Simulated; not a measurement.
**Two states of Li₂MnGeO₄**

```
CELL_PARAMETERS angstrom
6.28897 0.00000 0.00000
0.00000 5.18083 0.00000
0.00000 0.00000 4.85880
ATOMIC_POSITIONS crystal
Ge 0.50000 0.18700 0.00100
Ge 0.00000 0.81300 0.50100
O 0.50000 0.19400 0.38000
O 0.00000 0.80600 0.88000
O 0.28600 0.34000 0.89300
O 0.21400 0.66000 0.39300
O 0.71400 0.34000 0.89300
O 0.78600 0.66000 0.39300
Mn 0.00000 0.17900 0.00000
Mn 0.50000 0.82100 0.50000
Li 0.25900 0.33300 0.51000
Li 0.24100 0.66700 0.01000
Li 0.74100 0.33300 0.51000
Li 0.75900 0.66700 0.01000
O 0.00000 0.16000 0.44100
O 0.50000 0.84000 0.94100
```

The numbers come from plane-wave PAW DFT: PBE, 420 eV, 3×4×4 Γ-centred k points, fermi-dirac occupations (width 0.0111 eV). Nothing was relaxed.

State A: Mn9 up, Mn10 down (collinear spin). State B: Mn9 up, Mn10 up (collinear spin).

Problem. Which state is lower, and how do they differ?

Solution. They are level within 1 meV an atom.

```json
{"state": "A", "free energy (meV/atom)": "0.0", "largest moment in a small sphere (μB)": "3.90", "net moment (μB/cell)": "0.00", "gap on mesh (eV)": "1.64", "pressure (GPa)": "18.7", "largest force (eV/Å)": "5.05"}
{"state": "B", "free energy (meV/atom)": "0.8", "largest moment in a small sphere (μB)": "3.90", "net moment (μB/cell)": "10.00", "gap on mesh (eV)": "1.46", "pressure (GPa)": "18.8", "largest force (eV/Å)": "5.05"}
```

Origin: a known structure type with other elements, at an estimated volume, so it need not be a known compound. Caveats: an odd or shifted mesh can miss the band edges, so this level's true gap may be smaller; atoms or cell far from equilibrium.

Timing: of two timed runs behind this (inputs of 16 atoms), the shorter took 15 s of wall time and the longer 83 s, on 2 threads (processor not recorded). The program was a development build.
